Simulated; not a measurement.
Computed with DFT PBE, scalar-relativistic, plane waves, PAW. Plane waves to 420 eV, a 6×6×8 mesh through Γ for the 8-atom cell and 0.02 eV Gaussian smearing; no spin polarisation.

Formation energies are uncorrected and refer to the elements' standard structures at the same level.

**Question.** Find a candidate orthorhombic semiconductor made of Mg, S and Zn, with a gap near 1.2 eV, a formation energy near −1.20 eV/atom and about 18 Å³ per atom, in a cell of 8 atoms. Its symmetry should be Cmmm (No. 65).

**Answer.** Mg₃ZnS₄, space group Cmmm (No. 65). Mg on a site of symmetry 2/m has 6 S at 2.60–2.61 Å; around Mg on a site of symmetry mmm lie 6 S at 2.61–2.63 Å; Zn is surrounded by 6 S at 2.57–2.61 Å; S on a site of symmetry 2mm is surrounded by 2 Zn at 2.57 Å and 4 Mg at 2.61–2.63 Å; 1 more site not described.

```cif
data_structure
_symmetry_space_group_name_H-M 'Cmmm'
_symmetry_Int_Tables_number 65
_cell_length_a 7.3445
_cell_length_b 10.4269
_cell_length_c 3.6761
_cell_angle_alpha 90.000
_cell_angle_beta 90.000
_cell_angle_gamma 90.000
_cell_volume 281.52
loop_
_atom_site_label
_atom_site_type_symbol
_atom_site_symmetry_multiplicity
_atom_site_Wyckoff_symbol
_atom_site_fract_x
_atom_site_fract_y
_atom_site_fract_z
_atom_site_occupancy
Mg1 Mg 4 e 0.25000 0.25000 0.00000 1
Mg2 Mg 2 c 0.50000 0.00000 0.50000 1
Zn1 Zn 2 d 0.00000 0.00000 0.50000 1
S1 S 4 g 0.75624 0.00000 0.00000 1
S2 S 4 j 0.50000 0.74992 0.50000 1
```

| Property | Result |
| --- | --- |
| Volume per atom | 17.59 Å³ |
| Density | 3.14 g/cm³ |
| Formation energy | −1.199 eV/atom |
| Gap on the 6×6×8 mesh of the 8-atom cell | 1.24 eV |

The cell was found from a structure generator's guess, not taken from experiment. Other answers may fit too; this one was computed.

Kohn–Sham gaps at this level usually fall short of measured ones. The reference form of S is held partly by dispersion forces, which this level lacks. A structure relaxed within its symmetry needn't be a true minimum. Another cell of Mg3ZnS4 relaxed alike, in P-4m2, lies 72 meV/atom lower, so this cell isn't the stable form at this level.

Wall-clock times with 8 atoms in the input, where recorded: PBE single point, 21 s; PBE cell relaxation (4 runs), 68 s to 5.1 min each. They ran on one thread of Intel Xeon at 2.5 GHz (Skylake/Cascade Lake). Launch command: `dft run input.yaml --threads 1 --pin off --max-ram 2560MiB --backend cpu --events-out ev --progress --plain --runs-dir out`. Each time covers all that its run computed. The hosts were shared, so the times are rough. The program was a development build.
